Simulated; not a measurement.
Level of theory: DFT PBE, scalar-relativistic, plane waves, PAW. Cutoff 420 eV, Γ-centred meshes of about 0.25 Å⁻¹ or finer for metals and 0.3 Å⁻¹ for insulators (2π included), Gaussian smearing. Collinear spin where magnetic atoms keep a moment.

Relaxed structures of Y2CrAs4, with energies over the first row. Coordination counts As atoms around Cr and Y (those within 1.25 times the shortest such distance or 1.15 times the sum of covalent radii; a plus sign parts nearer from farther groups).

```json
{"#": "1", "form": "Cmmm", "sites": "Y 4f; Cr 2a; As 4h, 4i", "V (Å³/atom)": "26.8", "coordination": "Y 6, Cr 4+2", "ΔE (meV/atom)": "0", "moments": "ferromagnetic moments up to 2.5 μB"}
{"#": "2", "form": "P4/mmm", "sites": "Y 2f; Cr 1b; As 4k", "V (Å³/atom)": "22.9", "coordination": "Y 8, Cr 4", "ΔE (meV/atom)": "58", "moments": "ferromagnetic moments up to 2.7 μB"}
{"#": "3", "form": "P4/mmm", "sites": "Y 1a, 1d; Cr 1c; As 4i", "V (Å³/atom)": "22.7", "coordination": "Y 8, Cr 8", "ΔE (meV/atom)": "105", "moments": "ferromagnetic moments up to 3.1 μB"}
```

A further structure, relaxed alike (ferromagnetic moments up to 3.1 μB):

```xyz
7
Lattice="2.1384 1.2346 9.3717 -2.1384 1.2346 9.3717 0.0000 -2.4692 9.3717" Properties=species:S:1:pos:R:3 pbc="T T T"
Y     0.0000    0.0000   12.0770
Y     0.0000    0.0000   16.0382
Cr    0.0000    0.0000    0.0000
As    0.0000    0.0000   19.8394
As    0.0000    0.0000    8.2757
As    0.0000    0.0000   23.6122
As    0.0000    0.0000    4.5029
```

**Question.** Place it among the others.

**Answer.** It falls between rows 1 and 2, 19 meV/atom above row 1, with space group R-3m (No. 166) and 21.2 Å³/atom. Counting As atoms around Cr and Y, this cell has Y 9, Cr 6 and row 1 has Y 6, Cr 4+2. This cell holds As–As nets (shortest 2.50 Å); in row 1 the shortest As–As distance is 2.64 Å, near bonding range too. Y is surrounded by 6 As at 2.95–3.05 Å and 3 As at 3.28 Å; Cr is surrounded by 6 As at 2.70 Å; As on its first site has 3 Cr at 2.70 Å, 3 Y at 2.95 Å and 3 As at 3.30 Å; As on its second site has 3 As at 2.50 Å, 3 Y at 3.05 Å and 3 Y at 3.28 Å.

For metals, differences of a few meV/atom aren't resolved. Another magnetic order may lie lower. Cells relaxed within their symmetry can be saddle points.

Time and hardware: 4 of the runs behind this (PBE cell relaxation; inputs of 7 atoms) took 4 to 14 min of wall time each, on one thread of Intel Xeon Platinum 8488C (Sapphire Rapids). Launch command: `dft run input.yaml --threads 1 --pin off --max-ram 2560MiB --backend cpu --events-out ev --progress --plain --runs-dir out`. The hosts were shared, so the times are rough. The program was a development build.
